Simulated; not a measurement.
Computed with an electronic-structure code, DFT PBE, scalar-relativistic, plane waves, PAW. Cutoff 420 eV, Γ-centred meshes of about 0.25 Å⁻¹ or finer for metals and 0.3 Å⁻¹ for insulators (2π included), Gaussian smearing. No spin polarisation.

All energies are static (0 K, no zero-point motion).

Two forms of ZrTa2N4 were relaxed alike.

A.

```xyz
7
Lattice="5.2800 0.0000 0.0000 0.0000 3.1260 0.0000 -1.6671 0.0000 5.2273" Properties=species:S:1:pos:R:3 pbc="T T T"
Zr    0.0000    0.0000    0.0000
Ta    1.8064    0.0000    2.6137
Ta   -0.8336    1.5630    2.6137
N     0.0191    0.0000    3.7528
N     2.6962    1.5630    3.8630
N     3.5937    0.0000    1.4745
N     0.9167    1.5630    1.3643
```

B.

```xyz
14
Lattice="0.0000 4.4562 4.4562 4.4562 0.0000 4.4562 4.4562 4.4562 0.0000" Properties=species:S:1:pos:R:3 pbc="T T T"
Zr    4.4562    4.4562    4.4562
Zr    6.6844    6.6844    6.6844
Ta    3.3422    3.3422    1.1141
Ta    1.1141    1.1141    1.1141
Ta    1.1141    3.3422    3.3422
Ta    3.3422    1.1141    3.3422
N     5.6547    3.2578    5.6547
N     3.2578    5.6547    5.6547
N     5.6547    5.6547    3.2578
N     3.2578    3.2578    3.2578
N     7.8828    5.4859    5.4859
N     5.4859    7.8828    5.4859
N     5.4859    5.4859    7.8828
N     7.8828    7.8828    7.8828
```

**Question.** Which is lower in energy, and by how much?

**Answer.** A is lower, by 69 meV/atom. A has space group P2/m (No. 10), 12.3 Å³/atom and no gap on its mesh; B has the spinel type, space group Fd-3m (No. 227), 12.6 Å³/atom and no gap. Counting N atoms around Ta and Zr (those within 1.25 times the shortest such distance or 1.15 times the sum of covalent radii, 1.27 where that leaves under three), A has Zr 6, Ta 6 and B has Zr 4, Ta 6. In A, Zr has 6 N at 2.24–2.27 Å, 2 Zr at 3.13 Å and 6 Ta at 3.16–3.18 Å; around Ta on its first site lie 6 N at 2.12–2.19 Å, 6 Ta at 3.07–3.13 Å and 2 Zr at 3.18 Å; N on its first site has 3 Ta at 2.11–2.12 Å and 1 Zr at 2.24 Å; 2 more sites not described. In B, Zr has 4 N at 2.08 Å and 12 Ta at 3.69 Å; around Ta lie 6 N at 2.15 Å, 6 Ta at 3.15 Å, 6 Zr at 3.69 Å, 2 N at 3.71 Å and 6 N at 3.91 Å; around N lie 1 Zr at 2.08 Å and 3 Ta at 2.15 Å. Both come from trial cells of a structure search.

These runs have no spin–orbit coupling, which can matter for Ta. Trial moments fell under 0.15 μB along the way in P2/m and Fd-3m; another start might hold them. With atoms moved at random, A came back. B had no clear such test and can be a saddle point.

Wall-clock times, where recorded: PBE single point (4 runs, 7 to 14 atoms), 11 s each on one thread; PBE cell relaxation (2 runs, 7 to 14 atoms), 24 to 47 s each on one thread; PBE phonon run, 3.2 min on 3 threads. They ran on AMD EPYC 9R45 (Zen 5). Launch command of the longest: `dft run input.yaml --threads 3 --pin off --max-ram 7680MiB --backend cpu --events-out ev --progress --plain --runs-dir out`. This isn't a like-for-like benchmark. The hosts were shared with other jobs. The program was a development build.
